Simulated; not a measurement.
Computed with an electronic-structure code, DFT PBE, scalar-relativistic, plane waves, PAW. Plane waves to 420 eV, an 18×18×18 mesh through Γ for the 3-atom cell and 0.10 eV Gaussian smearing; no spin polarisation.

Formation energies are uncorrected and refer to the elements' standard structures at the same level.

**Question.** Give a relaxed trial structure of a trigonal metal with formula Ti₂Al, with a formation energy near −0.13 eV/atom and about 17 Å³ per atom, in a cell of 3 atoms. Its symmetry should be R-3m (No. 166).

**Answer.** Ti₂Al, space group R-3m (No. 166). Around Ti lie 9 Ti at 2.80–2.94 Å and 3 Al at 2.88 Å; Al is surrounded by 6 Ti at 2.88 Å and 6 Al at 2.94 Å.

```
Ti Al
1.0
     1.47017    0.84880    6.87789
    -1.47017    0.84880    6.87789
     0.00000   -1.69761    6.87789
Ti Al
2 1
Direct
  0.22066 0.22066 0.22066
  0.77934 0.77934 0.77934
  0.00000 0.00000 0.00000
```

* Volume per atom: 17.17 Å³
* Density: 3.96 g/cm³
* Formation energy: −0.13 eV/atom
* Gap on the 18×18×18 mesh of the 3-atom cell: 0 eV (a metal)

The structure comes from a generated guess, relaxed at this level; another structure or a mixture of phases may lie lower. The answer needn't be unique; the calculation gave this one.

Symmetry constrained the relaxation, so the result can be a saddle point. Another cell of Ti2Al relaxed alike, in P6/mmm, lies 49 meV/atom lower, so this cell isn't the stable form at this level.

Wall times with 3 atoms in the input, where recorded: PBE single point (2 runs), 4.1 to 20 s each; PBE cell relaxation (3 runs), 60 s to 4.5 min each. They ran on one thread of Intel Xeon at 2.5 GHz (Skylake/Cascade Lake). The times give a sense of scale, and aren't a controlled comparison. The hosts were shared, so the times are rough. The program was a development build.
